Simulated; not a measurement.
# Equation of state of SnS

```
CELL_PARAMETERS angstrom
0.00000 3.26134 3.26134
3.26134 0.00000 3.26134
3.26134 3.26134 0.00000
ATOMIC_POSITIONS crystal
Sn 0.00000 0.00000 0.00000
S 0.25000 0.25000 0.25000
```

The conventional cell has a = 6.523 Å, b = 6.523 Å, c = 6.523 Å, α = 90.00°, β = 90.00°, γ = 90.00°. Sn (atom 1) has 4 S at 2.82 Å as nearest neighbours. Around S (atom 2) lie 4 Sn at 2.82 Å.

The structure comes from a relaxation in the same program, started in the zincblende type, and has space group F-43m. Whether it is a known phase or the ground state wasn't checked.

Spin–orbit coupling is left out, though it moves levels of the heavy atoms by tenths of an eV or more.

Levels of theory: DFT, PBE, all-electron LAPW, scalar-relativistic; DFT, PBE, PAW with the program's default frozen-core files, scalar-relativistic.

For LAPW: a Γ-centred 10×10×10 k mesh, Fermi–Dirac smearing of 0.08 eV, basis error target 0.5 meV/atom, no spin polarisation. PAW takes a cutoff of 420 eV at this cell. The runs share mesh, smearing and spin set-up. Plane-wave (PAW) pressures include the program's estimate of the Pulay term.

The cell above is scaled evenly, with fractional coordinates and shape held.

**Question.** Estimate the equilibrium volume and bulk modulus that all-electron LAPW gives for this fixed shape.

**Answer.** V0 = 34.72 Å³/atom, B0 = 35 GPa, B0′ = 3.5, from a third-order Birch–Murnaghan fit to these pressures:
| V/V(cell) | V (Å³/atom) | P, LAPW (GPa) | P, PAW (GPa) | free energy over the lowest listed, PAW (meV/atom) |
| --- | --- | --- | --- | --- |
| 0.9405 | 32.625 | 2.40 | 2.40 | 15.0 |
| 0.9800 | 33.995 | 0.76 | 0.76 | 1.7 |
| 1.0000 | 34.689 | 0.03 | 0.03 | 0.0 |
| 1.0200 | 35.383 | -0.64 | -0.64 | 1.3 |
| 1.0600 | 36.770 | -1.80 | -1.80 | 12.1 |

PAW's V0 lies 0.00 % from the all-electron value and its B0 0.0 %. Symmetry fixes shape and coordinates here, so this is the relaxed modulus.

Timing: 10 timed runs behind this (inputs of 2 atoms) took 6.2 to 26 s of wall time each (median 20 s), on one thread (processor not recorded). The program was a development build.
